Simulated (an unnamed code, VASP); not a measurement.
**Two plane-wave programs on Be**

```
CELL_PARAMETERS angstrom
-1.77135 1.77135 1.94195
1.77135 -1.77135 1.94195
1.77135 1.77135 -1.94195
ATOMIC_POSITIONS crystal
Be 0.00000 0.00000 0.00000
Be 0.50000 0.00000 0.50000
Be 0.00000 0.50000 0.50000
```

Alike in both runs: task relaxation of cell and atoms; functional PBE; k mesh 6 × 6 × 6; occupations gaussian, width 0.1 eV; no spin polarisation.

|  | VASP | unnamed code |
| --- | --- | --- |
| version | VASP 6.6.1 | unnamed code |
| potentials or method | VASP PAW PBE potentials, release 64 (Be) | scalar-relativistic, plane waves, PAW |
| plane-wave cutoff (eV) | 600 | 420 |
| valence electrons in the cell | 6 | 6 |

VASP gave:

* gap on the k mesh at the Fermi level, each at its own relaxed structure (eV): none
* relaxed volume (Å³/atom): 10.62
* relaxed cell length with the largest relative difference (Å): 3.459
* energy change over the relaxation (meV/atom): -281

Question: What did the unnamed code give for the same quantities?

Answer: gap on the k mesh at the Fermi level, each at its own relaxed structure (eV): none; relaxed volume (Å³/atom): 10.61; relaxed cell length with the largest relative difference (Å): 3.458; energy change over the relaxation (meV/atom): -280.

A gap of «none» marks a metal or a gap that the smearing closes.

Caveats: the k mesh is coarse (spacing up to 0.42 Å⁻¹), so the values aren't converged; the volume moved by over 15 % (VASP).

Cost of the runs:

|  | VASP | unnamed code |
| --- | --- | --- |
| wall time | not given | 6.1 s |
| run on | 1 core | 1 thread |
| processor | AMD EPYC 7R43 (Zen 3) | Arm Neoverse N1 |
| launch command | `mpirun -np 1 vasp_std > vasp.out` | `dft run input.yaml --threads 1 --pin off --max-ram 2560MiB --backend cpu --events-out ev --progress --plain --runs-dir out` |

Each run was timed once on a host shared with other jobs, which can slow it. The unnamed code's time covers its whole relaxation, of 6 steps. The unnamed code was a development build. These times show the scale of the cost.
